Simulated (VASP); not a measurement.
**Results of a VASP single-point calculation on CdO (zincblende)**

POSCAR

```
Cd O
 1.0000000000000000
    -0.0000000000000000    2.5357177757246845    2.5357177757246845
     2.5357177757246845    0.0000000000000000    2.5357177757246845
     2.5357177757246845    2.5357177757246845    0.0000000000000000
 Cd  O
   1   1
Cartesian
  0.0000000000000000  0.0000000000000000 -0.0000000000000000
  1.2678588878623422  1.2678588878623422  1.2678588878623422
```

The gap between bands v and c is 0.04 eV. The least direct gap is 0.04 eV.

Band v is the last that the valence electrons fill when counted band by band, and c is the next. Levels in eV from the top of v:

```json
{"point": "Γ", "v−1": "0.00", "v": "0.00", "c": "0.04", "c+1": "13.08"}
{"point": "X", "v−1": "-1.82", "v": "-1.82", "c": "5.24", "c+1": "7.95"}
{"point": "W", "v−1": "-2.29", "v": "-1.79", "c": "6.94", "c+1": "7.87"}
{"point": "K", "v−1": "-2.26", "v": "-1.42", "c": "6.46", "c+1": "7.55"}
{"point": "L", "v−1": "-0.68", "v": "-0.68", "c": "4.77", "c+1": "6.79"}
```

Task: Which of these levels of theory gave these results?
A. r²SCAN
B. LDA
C. PBE with spin–orbit coupling
D. PBEsol
E. PBE0
F. PBE
G. HSE06

Result: A.

The INCAR was:

```
NELM = 120
LCHARG = .FALSE.
PREC = Accurate
METAGGA = R2SCAN
LREAL = .FALSE.
IBRION = -1
LWAVE = .FALSE.
LASPH = .TRUE.
ENCUT = 520
EDIFF = 1E-7
NSW = 0
ISMEAR = -1
NBANDS = 16
ISIF = 2
ALGO = Normal
SIGMA = 0.02
```

Timing: the r2SCAN single point behind this (2 atoms in its input) took 58 s (wall time) on one MPI rank of Intel Xeon Platinum 8488C. Command: `mpirun -np 1 vasp_std`. The host was shared with other jobs, which can slow a run.
